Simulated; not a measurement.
# 6 guesses for Tl₄Te and where they end

The calculation used DFT PBE, scalar-relativistic, plane waves, PAW. All cells share a 420 eV cutoff and Γ-centred k meshes spaced about 0.3 Å⁻¹ or finer (0.25 for metals, 2π included). No spin polarisation in the final relaxations.

Each guess was relaxed in cell and atoms at zero pressure, within the symmetry of its start. All energies are static (0 K, no zero-point motion). Coordination counts Tl atoms around Te (those within 1.25 times the shortest such distance or 1.15 times the sum of covalent radii; the shortest distance is added where it is long for a bond).

| guess | made from | start group | V start (Å³/atom) | end group | V end (Å³/atom) | coordination at the end | gap on mesh (eV) | E over the lowest end (meV/atom) |
| --- | --- | --- | --- | --- | --- | --- | --- | --- |
| 1 | SrAl4 type | I4/mmm | 38.6 | I4/mmm | 35.4 | Te 8 from 3.5 Å | 0 | 114 |
| 2 | random cell | R-3m | 35.7 | R-3m | 34.3 | Te 8 | 0 | 0 |
| 3 | Co4H type | P-3m1 | 29.3 | P-3m1 | 35.5 | Te 6 | 0 | 71 |
| 4 | random cell | P-6m2 | 39.5 | P-6m2 | 37.1 | Te 6 | 0 | 124 |
| 5 | FeCl4 type | Cmmm | 32.0 | ? | ? | ? | ? | ? |
| 6 | random cell | R3m | 32.3 | R3m | 41.2 | Te 9 from 3.4 Å | 0 | 136 |

Guess 5 as it starts:

Space group Cmmm (No. 65). a = 8.368 Å, b = 10.036 Å, c = 3.813 Å, α = 90.00°, β = 90.00°, γ = 90.00°
| atom | site | symmetry | x | y | z |
| --- | --- | --- | --- | --- | --- |
| Tl | 4j | m2m | 0.5000 | 0.7673 | 0.5000 |
| Tl | 4g | 2mm | 0.2836 | 0.0000 | 0.0000 |
| Te | 2c | mmm | 0.5000 | 0.0000 | 0.5000 |

Question: Fill in the missing row: what does this guess relax into, and where does it rank?

Answer: It ends in space group Cmmm (No. 65), with a = 8.187 Å, b = 10.474 Å, c = 4.402 Å, 37.7 Å³/atom and no gap. It lies 79 meV/atom over the lowest end, within the noise of guess 3 and below guess 1. Counting Tl atoms around Te, this end has Te 6 and the lowest (guess 2) has Te 8.

```
Tl Te
1.0
     4.09337   -5.23680    0.00000
     4.09337    5.23680    0.00000
     0.00000    0.00000    4.40189
Tl Te
4 1
Direct
  0.79665 0.20335 0.50000
  0.21726 0.21726 0.00000
  0.78274 0.78274 0.00000
  0.20335 0.79665 0.50000
  0.50000 0.50000 0.50000
```

The zero of energy is the elements' standard structures at the same level; no fitted shifts are applied.

Question: Is the lowest end bound against the elements?

Answer: Yes: its formation energy is −0.12 eV/atom. It lies below the elements, which doesn't yet make it stable against other compounds or structures.

The k mesh leaves some 4 meV/atom of noise in the energy of each metallic cell. Spin–orbit coupling, which can matter for Te and Tl, is left out. The reference form of Te is held partly by dispersion forces, which this level lacks. The R-3m cell has imaginary phonons, to 8i cm⁻¹ on its k mesh, which in a cell without a gap can be an artefact. Without a clear test, and held by symmetry: P-3m1, Cmmm, I4/mmm, P-6m2 and R3m. A lower structure may well exist outside this small set. Some candidate types were left out of the draw beforehand, so a known form may be missing.

Time and hardware: 12 of the runs behind this (PBE cell relaxation; inputs of 5 atoms) needed 17 s to 5.3 min of wall time each (median 1.7 min), on one thread of Arm Neoverse V1. Launch command: `dft run input.yaml --threads 1 --pin off --max-ram 2560MiB --backend cpu --events-out ev --progress --plain --runs-dir out`. The hosts were shared with other jobs. The program was a development build.
